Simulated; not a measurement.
**Charge transition levels of Co started on a Ba site in cubic perovskite BaTiO3**

Supercell of 40 atoms (a = 7.940 Å, b = 7.940 Å, c = 7.940 Å, α = 90.00°, β = 90.00°, γ = 90.00°), the single k point (¼, ¼, ¼) without its symmetry partners, the program with PAW and plane waves, without spin–orbit coupling. Each charge state was relaxed with PBEsol; other functionals are single points on PBEsol atoms; where several starts ran, each row takes the lowest. The valence top and gap of the host come from its small cell on a dense mesh, with the band extrema sought between the mesh points, lined up by the mean potential. Energies hold the monopole and alignment terms (assumed dielectric constant 300) and put the Fermi level at the host's valence top.

r²SCAN (host gap 2.22 eV):

```csv
charge,energy less that of q = +1 (eV),moment (μB),nearest atoms to the placed atom or the middle of the vacant sites (Å)
+1,0.000,2.0,"O 1.84, O 1.84, O 1.84, O 1.84, Ba 2.85, Ti 2.90"
0,1.111,3.0,"O 2.01, O 2.01, O 2.03, O 2.03, Ti 2.88, Ti 2.97"
−1,3.661,2.0,"O 1.97, O 1.97, O 1.97, Ti 2.46, O 3.04, O 3.04"
```

Question: Where do the r²SCAN transition levels lie? A level (q/q′) is [E(q′) − E(q)]/(q − q′).

Answer: Among the charges computed, from the valence top: (+1/0) at 1.11 eV; (0/−1) at 2.55 eV, above the gap.

PBEsol (host gap 1.81 eV):

| charge | energy less that of q = +1 (eV) | moment (μB) | nearest atoms to the placed atom or the middle of the vacant sites (Å) |
| --- | --- | --- | --- |
| +1 | 0.000 | 2.0 | O 1.84, O 1.84, O 1.84, O 1.84, Ba 2.85, Ti 2.90 |
| 0* | 1.270 | 1.0 | O 1.86, O 1.86, O 1.92, O 1.92, Ti 2.76, Ba 2.77 |
| −1* | 3.239 | 0 (no spin) | O 1.90, O 1.90, O 1.93, O 1.93, Ti 2.59, Ba 2.64 |

Question: Where do the PBEsol transition levels lie? A level (q/q′) is [E(q′) − E(q)]/(q − q′).

Answer: Among the charges computed, from the valence top: (+1/0) at 1.27 eV (with a starred state); (0/−1) at 1.97 eV (with a starred state), above the gap.

* the charge sits partly or wholly in a band of the host, so this cell can't place a level with this state, and a match or miss with it says little.

A level within a few tenths of an eV of an edge may be shallow, or near the edge only because that functional's gap is too small. A cell of this size at one k point can't place a shallow carrier.

Semilocal functionals tend to spread a hole or an electron that a hybrid traps.

The alignment term reaches 0.48 eV here, and the levels are uncertain by a good part of that.

The ideal cubic host may itself distort around the defect, which enters these energies.

By PBEsol the host's top filled band at this k point lies 0.19 eV below the valence top and its lowest empty band 0.53 eV above the conduction edge. A charge in those bands shifts the levels by as much, and the point-charge term doesn't apply to it.

A level outside the gap means that one of its two charge states isn't stable for a Fermi level in the gap, in this cell.

In r²SCAN, cobalt on the barium site has a deep donor level at mid-gap, so among the charges computed it would trap holes rather than supply free electrons. The positive and neutral states fit Co(III) d⁶ with intermediate spin and Co(II) d⁷ with high spin. The moment rises from 2.0 to 3.0 μB, which suggests that the added electron enters an empty majority-spin d orbital. That orbital is Co–O antibonding, which would explain why the four shortest Co–O distances grow from 1.84 to 2.01–2.03 Å. All of these are far shorter than a normal Ba–O bond: cobalt is much too small for the barium cage and has probably moved off its centre to bond with a few oxygens. Neutral cobalt already matches the divalent charge of barium, so there is no simple ionic reason to expect an acceptor level, and the r²SCAN results give no support for one in the gap. Whether cobalt prefers this site to the titanium site, its usual place as an acceptor, would need a comparison of formation energies.

Wall-clock times: PBEsol single point (7 runs), 1.1 to 19 s each on 2 to 8 threads, plus one NVIDIA GB200 or GB300 GPU for 3 of the runs; r2SCAN single point (10 runs), 1.3 to 36 s each on 2 to 8 threads, plus one NVIDIA GB200 or GB300 GPU for 6 of the runs; PBEsol relaxation (3 runs, 40 atoms), 20 s to 1.9 min each on 7 to 8 threads, plus one NVIDIA GB200 GPU for 2 of the runs. They ran on 2 to 8 threads of AMD EPYC 7R13 or Arm Neoverse V2 (where recorded), plus one NVIDIA GB200 or GB300 GPU for 11 of the runs. Launch command of the longest: `dft run in.yaml --threads 7 --pin off --max-ram 13300MiB --runs-dir r --events-out ev --progress --plain`. The times give a sense of scale, and aren't a controlled comparison. Some machines were shared, and the program was a development build.
